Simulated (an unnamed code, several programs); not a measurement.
Energy against volume for Lu₃AlN₄ as one 8-atom ordering (R-3m) on the rocksalt lattice, at fixed shape and fractional coordinates, computed by several methods (PBE and r2SCAN, where shown, with plane waves in the unnamed code); the cell shown is that of r2SCAN. With free coordinates or axes held, a curve is too stiff, and on another method's shape its minimum isn't the method's own volume. Space group R-3m (No. 166), trigonal; a = 3.252 Å, c = 31.585 Å in the conventional setting, 12.05 Å³ an atom. Al is surrounded by 6 N at 2.18 Å; Lu is surrounded by 6 N at 2.33–2.34 Å; Lu is surrounded by 6 N at 2.33 Å; N is surrounded by 3 Al at 2.18 Å and 3 Lu at 2.33 Å; N is surrounded by 6 Lu at 2.33–2.34 Å. Simulation only: spin-unpolarised, and no claim that this is the phase found in nature. Energies count from each curve's lowest point; fits are third-order Birch-Murnaghan.

Space group R-3m:H (No. 166). a = 3.252 Å, b = 3.252 Å, c = 31.585 Å, α = 90.00°, β = 90.00°, γ = 120.00°
```tsv
atom	site	symmetry	x	y	z
Al	3a	-3m	0.0000	0.0000	0.0000
Lu	6c	3m	0.0000	0.0000	0.2545
Lu	3b	-3m	0.3333	0.6667	0.1667
N	6c	3m	0.3333	0.6667	0.2980
N	6c	3m	0.6667	0.3333	0.2105
```

r2SCAN, on the shape of its own relaxed cell:
```csv
V (Å³/atom),E (meV/atom)
11.330,30.22
11.692,7.18
12.053,0.00
12.415,6.45
12.776,24.58
```
V₀ = 12.05 Å³ an atom and B₀ = 201 GPa.

light PBE (260 eV, its own mesh), on the shape of the cell shown:
```
V (Å³/atom)  E (meV/atom)
     11.089         77.52
     11.571         25.99
     12.053          4.77
     12.535          0.00
     13.017         13.79
     13.500         54.97
```
The points scatter about a smooth fit, as a low cutoff and a light mesh can make them, so no fit is quoted.

Problem. PBE, on the shape of its own relaxed cell, gives
```csv
V (Å³/atom),E (meV/atom)
11.537,28.27
11.905,6.75
12.274,0.00
12.642,5.98
13.010,22.83
```
What equilibrium volume and bulk modulus follow?

Solution. V₀ = 12.28 Å³ an atom and B₀ = 184 GPa.

Wall-clock times with 8 atoms in the input, where recorded: PBE single point (11 runs), 1.9 to 19 s each; r2SCAN single point (5 runs), 32 to 35 s each. They ran on 2 threads of Arm Neoverse V2. Launch command: `dft run input.yaml --threads 2 --pin off --max-ram 3686MiB --backend cpu --events-out ev --progress --plain --runs-dir out`. This isn't a like-for-like benchmark. The hosts were shared, and the unnamed code was a development build.
